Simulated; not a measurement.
Level of theory: DFT PBE, scalar-relativistic, plane waves, PAW. All cells share a 420 eV cutoff and Γ-centred k meshes spaced about 0.3 Å⁻¹ or finer (0.25 for metals, 2π included). No spin polarisation.

This relaxed TaGeW6 cell comes from a structure search over trial cells.

```
CELL_PARAMETERS angstrom
3.24765 0.00000 0.00000
0.00000 3.24765 0.00000
0.00000 0.00000 12.28016
ATOMIC_POSITIONS crystal
Ta 0.00000 0.00000 0.00622
Ge 0.50000 0.50000 0.13023
W 0.50000 0.50000 0.62291
W 0.00000 0.00000 0.75133
W 0.00000 0.00000 0.24491
W 0.50000 0.50000 0.36944
W 0.50000 0.50000 0.87747
W 0.00000 0.00000 0.49749
```

**Question.** Is it a true minimum?

**Answer.** As far as tested, yes. The phonons on a 2×2×1 q mesh of the computed 8-atom cell show no imaginary mode. (Phonon run: 10×10×4 k mesh, Gaussian smearing of 0.10 eV.) After random moves of the atoms it relaxes back. The optical modes at Γ run from 48 to 204 cm⁻¹, and the highest mode on the mesh lies at 221 cm⁻¹. Ta is surrounded by 4 Ge at 2.76 Å, 5 W at 2.79–2.93 Å, 1 W at 3.13 Å and 4 Ta at 3.25 Å; around Ge lie 4 W at 2.69 Å, 4 Ta at 2.76 Å, 1 W at 2.94 Å, 1 W at 3.10 Å and 4 Ge at 3.25 Å; around W on its first site lie 8 W at 2.77–2.79 Å and 6 W at 3.11–3.25 Å; around W on its second site lie 8 W at 2.77–2.79 Å, 5 W at 3.12–3.25 Å and 1 Ta at 3.13 Å; 4 more sites not described.

These runs have no spin–orbit coupling, which can matter for Ta and W. Phonons of metals hang on the k mesh and the smearing.

Wall times, where recorded: PBE cell relaxation (8 atoms), 5 min on one thread; PBE phonon run, 35 min on 3 threads. They ran on Arm Neoverse V2. Launch command of the longer: `dft run input.yaml --threads 3 --pin off --max-ram 7680MiB --backend cpu --events-out ev --progress --plain --runs-dir out`. Each time covers all that its run computed. The hosts were shared, so the times are rough. The program was a development build.
